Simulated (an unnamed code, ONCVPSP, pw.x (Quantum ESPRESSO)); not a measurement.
**What a changed setting does to a pw.x run (bcc Si)**

Potential: optimised norm-conserving Vanderbilt (ONCV), ONCVPSP 4.0.1.1 (patched build), PBE; core [Ne], reference 3s2 3p2; waves: 3s: rc 1.80 bohr, ncon 5, nbas 8, qcut 3 1/bohr, 2 projectors, debl 3.8 Ha; 3p: rc 2.00 bohr, ncon 3, nbas 7, qcut 3.3 1/bohr, 2 projectors, debl 3.5 Ha; d scattering state at 0.16 Ha: rc 1.55 bohr, ncon 4, nbas 8, qcut 3.3 1/bohr, 2 projectors, debl 0.4 Ha; local part: polynomial inside 1.40 bohr (lpopt 5, dvloc0 3 Ha); core correction: none.

The reference run (k-mesh 15³, cutoffs 100/400 Ry, Fermi–Dirac 0.01 Ry, mixing_beta 0.4, conv_thr 1e-9, no spin) gives 1.03 GPa at 14.593 Å³/atom, where all-electron LAPW gives 0.35 GPa. This run, with its own iteration cap, changes k-mesh shift to 1.

```
&control
  calculation='scf', prefix='x', pseudo_dir='./', outdir='./tmp', tstress=.true., disk_io='none'
/
&system
  ibrav=0, nat=1, ntyp=1, ecutwfc=100, ecutrho=400, nbnd=9,
  occupations='smearing', smearing='fd', degauss=0.01
/
&electrons
  conv_thr=1e-09, mixing_beta=0.4, electron_maxstep=50
/
ATOMIC_SPECIES
Si 1.0 Si.UPF
CELL_PARAMETERS angstrom
  -1.53943562 1.53943562 1.53943562
  1.53943562 -1.53943562 1.53943562
  1.53943562 1.53943562 -1.53943562
ATOMIC_POSITIONS crystal
Si 0.0000 0.0000 0.0000
K_POINTS automatic
15 15 15 1 1 1
```

```bash
pw.x < Si.scf.in > Si.scf.out
```

Problem. How does the run end?

Solution. It converges in 5 iterations; the free energy moves by +7.7 meV/atom and the pressure by +0.16 GPa.

```
Message from routine setup:
     using ibrav=0 with symmetry is DISCOURAGED, use correct ibrav instead
     lattice parameter (alat)  =       5.0387  a.u.
     unit-cell volume          =      98.4784 (a.u.)^3
     number of electrons       =         4.00
     number of Kohn-Sham states=            9
     kinetic-energy cutoff     =     100.0000  Ry
     charge density cutoff     =     400.0000  Ry
     scf convergence threshold =      1.0E-09
     Exchange-correlation= PBE
     number of k points=   120  Fermi-Dirac smearing, width (Ry)=  0.0100
     iteration #  1     ecut=   100.00 Ry     beta= 0.40
     total energy              =      -7.84302969 Ry
     estimated scf accuracy    <       0.00332112 Ry
     iteration #  2     ecut=   100.00 Ry     beta= 0.40
     total energy              =      -7.84288166 Ry
     estimated scf accuracy    <       0.00105251 Ry
     iteration #  3     ecut=   100.00 Ry     beta= 0.40
     total energy              =      -7.84291995 Ry
     estimated scf accuracy    <       0.00000395 Ry
     iteration #  4     ecut=   100.00 Ry     beta= 0.40
     total energy              =      -7.84292042 Ry
     estimated scf accuracy    <       0.00000010 Ry
     iteration #  5     ecut=   100.00 Ry     beta= 0.40
     the Fermi energy is    10.5225 ev
!    total energy              =      -7.84292043 Ry
     estimated scf accuracy    <          2.1E-10 Ry
     smearing contrib. (-TS)   =      -0.00212775 Ry
     The total energy is F=E-TS. E is the sum of the following terms:
     one-electron contribution =       4.57388097 Ry
     hartree contribution      =       0.02927799 Ry
     xc contribution           =      -2.43613121 Ry
     ewald contribution        =     -10.00782043 Ry
     convergence has been achieved in   5 iterations
          total   stress  (Ry/bohr**3)                   (kbar)     P=       11.88
     Message from routine punch:
     Nothing written, as per user request (disk_io='none')
```

The run took about 36 s on one core of a shared host (Neoverse-N1, 64 threads, 124 GiB, load 60).

The version of Quantum ESPRESSO was 7.5.
